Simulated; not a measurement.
## Pressure against volume in TeO₄

It was reached by relaxing an invented guess, and it needn't be the stable form of this composition.

Method: DFT PBE, scalar-relativistic, plane waves, PAW. The final run on the 5-atom cell used 420 eV, a Γ-centred 8×8×8 mesh, 0.10 eV smearing and no spin polarisation.

Space group C2/m (No. 12). a = 5.533 Å, b = 5.463 Å, c = 4.881 Å, α = 90.00°, β = 101.97°, γ = 90.00°
```csv
atom,site,symmetry,x,y,z
Te,2a,2/m,0.0000,0.0000,0.0000
O,4i,m,0.6017,0.5000,0.4387
O,4e,-1,0.2500,0.7500,0.0000
```

The cell was set to several volumes, with shape and atoms relaxed at each where symmetry leaves them free. Pressure is positive in compression, and energies count from the lowest row. No row has a gap on its mesh.

```csv
row,V (Å³/atom),P (GPa),ΔE (meV/atom)
1,12.701,8.02,35.6
2,13.134,?,?
3,13.567,3.07,8.2
4,14.000,1.63,2.1
5,14.433,0.00,0.0
6,14.866,-1.33,2.0
7,15.299,-2.26,7.3
8,15.876,-3.40,17.8
```

Question: Find B = −V·ΔP/ΔV from rows 4 and 6 and from rows 1 and 3, and from the two its slope B′ and its value B0 at zero pressure.

Answer: Rows 4 and 6 give −(14.000 + 14.866)/2 × (-1.33 − (1.63))/(14.866 − 14.000) = 49.3 GPa at a mean pressure of 0.15 GPa. Rows 1 and 3 give −(12.701 + 13.567)/2 × (3.07 − (8.02))/(13.567 − 12.701) = 75.1 GPa at a mean pressure of 5.54 GPa. So B′ = (75.1 − 49.3)/(5.54 − (0.15)) = 4.79 and B0 = 49.3 − 4.79 × (0.15) = 48.6 GPa. A third-order Birch–Murnaghan fit to all the energies gives B0 = 44.8 GPa and B′ = 4.1.

Question: Estimate the pressure and energy of row 2.

Answer: From row 5, V0 = 14.433 × (1 + (0.00)/48.6) = 14.433 Å³/atom. Murnaghan's form P = (B0/B′)·[(V0/V)^B′ − 1] gives (48.6/4.79) × [(14.433/13.134)^4.79 − 1] = 5.79 GPa; the computed pressure is 4.95 GPa, so the estimate is off by +0.84 GPa. The work of compression from row 3, with the mean of the two pressures, gives ΔE = 8.2 + (5.79 + 3.07)/2 × (13.567 − 13.134)/160.2 × 1000 = 20.2 meV/atom (1 eV/Å³ = 160.2 GPa); the computed value is 18.5 meV/atom.

These runs have no spin–orbit coupling, which can matter for Te. All volumes keep the k mesh of the relaxed cell. A later test with randomly moved atoms came back to the same energy, though modes that don't fit the test's cell weren't probed.

TeO₄ stiffens on compression, though unevenly: the pressure rises less from row 4 to row 3 than from row 5 to row 4. The estimate for row 2 is too high mainly because rows 4 and 6 span a locally steep stretch and give a larger B0 than the fit to all the energies.

The coordinates show Te–O sheets joined by O–O pairs. Within the sheets the Te–O–Te bridges are straight by symmetry, so in-plane compression must shorten strong bonds. The bent Te–O–O–Te links can hinge as the cell shears, which probably accounts for the modest bulk modulus; stiffening follows as short-range repulsion grows.

Te(VI) with two oxides and one peroxide would be a closed-shell count, so the missing gap is notable. The O–O bond is shorter than in a usual peroxide, which suggests incompletely filled O–O π* states and some charge left in Te 5s–O 2p antibonding states. PBE may exaggerate this band overlap, so the curve doesn't establish that the compound is a metal.

Wall time of the runs with 5 atoms in the input, where recorded: PBE cell relaxation (2 runs), 25 to 93 s each; PBE fixed-volume relaxation (7 runs), 80 s to 2 min each. They ran on one thread of AMD EPYC 7R43 (Zen 3). Launch command: `dft run input.yaml --threads 1 --pin off --max-ram 2560MiB --backend cpu --events-out ev --progress --plain --runs-dir out`. This isn't a like-for-like benchmark. The hosts were shared, and the program was a development build.
